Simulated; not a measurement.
Relaxing Cr3C2

All numbers below come from DFT PBE, scalar-relativistic, plane waves, PAW. Cutoff 420 eV, Γ-centred k mesh, Gaussian smearing, collinear spin, first started from parallel moments.

This is the end of a relaxation of cell and atoms.

```xyz
5
Lattice="3.1974 0.0000 0.0000 -1.5987 2.7690 0.0000 0.0000 0.0000 5.3864" Properties=species:S:1:pos:R:3 pbc="T T T"
Cr    0.0000    0.0000    0.0000
Cr    0.0000    1.8460    3.4630
Cr    1.5987    0.9230    1.9234
C     0.0000    1.8460    1.2869
C     1.5987    0.9230    4.0994
```

The zero of energy is the elements' standard structures at the same level; no fitted shifts are applied.

(1) What space group does it have?

(2) What is its formation energy per atom?

(3) Is it a metal?

(4) What net moment does it keep?

Results:

(1) P-3m1 (No. 164). Conventional cell: a = 3.197 Å, c = 5.386 Å. Cr on Wyckoff site a (1 atom of the primitive cell) has 6 C at 2.25 Å and 6 Cr at 2.67 Å; Cr on Wyckoff site d (2 atoms of the primitive cell) has 3 C at 1.95 Å and 1 C at 2.18 Å (next Cr at 2.40 Å); C has 3 Cr at 1.95 Å and 4 Cr at 2.18–2.25 Å.

(2) 0.12 eV/atom.

(3) Yes, bands cross the Fermi level on the 12×12×8 mesh.

(4) 0.47 μB per atom, with site moments up to 1.84 μB.

The final run used a 12×12×8 mesh on its 5-atom cell and 0.10 eV smearing. The k mesh leaves about 4 meV/atom of noise in metals. The cell came from a trial start, so Cr3C2 may not exist in this structure.

Cost: 3 runs of about 3.6 core-minutes in all, on Intel Xeon 6975P-C (Granite Rapids) (shared hosts).